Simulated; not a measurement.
Computed with DFT PBE, scalar-relativistic, plane waves, PAW. All cells share a 420 eV cutoff and Γ-centred k meshes spaced at most about 0.3 Å⁻¹ (about 0.25 or finer for metals, 2π included). No spin polarisation.

These are static total energies at zero pressure.

Two relaxed structures of Sn4GeTe2:

A.

```
CELL_PARAMETERS angstrom
6.10410 0.00000 0.00000
0.00000 6.10410 0.00000
0.00000 0.00000 6.37723
ATOMIC_POSITIONS crystal
Sn 0.28916 0.28916 0.17642
Sn 0.28916 0.71084 0.82358
Sn 0.71084 0.71084 0.17642
Sn 0.71084 0.28916 0.82358
Ge 0.00000 0.00000 0.00000
Te 0.00000 0.50000 0.50000
Te 0.50000 0.00000 0.50000
```

B.

```
CELL_PARAMETERS angstrom
-3.02940 3.02940 6.42099
3.02940 -3.02940 6.42099
3.02940 3.02940 -6.42099
ATOMIC_POSITIONS crystal
Sn 0.11852 0.70627 0.00000
Sn 0.29373 0.29373 0.41225
Sn 0.70627 0.11852 0.00000
Sn 0.88148 0.88148 0.58775
Ge 0.50000 0.50000 0.00000
Te 0.75000 0.25000 0.50000
Te 0.25000 0.75000 0.50000
```

Question: Which would you expect to be lower, and how large is the difference?

Answer: They are level within the accuracy (2 meV/atom apart, with A the lower in these runs). A has space group P-42m (No. 111), 33.9 Å³/atom and no gap on its mesh; B has space group I-42m (No. 121), 33.7 Å³/atom and no gap. In A, Sn has 1 Ge at 2.74 Å and 2 Te at 3.00 Å; around Ge lie 4 Sn at 2.74 Å; around Te lie 4 Sn at 3.00 Å. In B, Sn has 1 Ge at 2.76 Å, 2 Te at 3.01 Å and 3 Sn at 3.36–3.53 Å; around Ge lie 4 Sn at 2.76 Å; Te has 4 Sn at 3.01 Å. Both come from invented guesses. The lowest form computed isn't among them: it has space group R-3m (No. 166), 31.5 Å³/atom and lies 73 meV/atom below the best shown.

For metals, differences of a few meV/atom aren't resolved. Spin–orbit coupling, which can matter for Te, is left out. The zero gap of P-42m, I-42m may come from the functional, which often closes small gaps. Cells relaxed within their symmetry can be saddle points. Some structure types and database cells were kept out of the candidates from the start, so a known form may be missing.
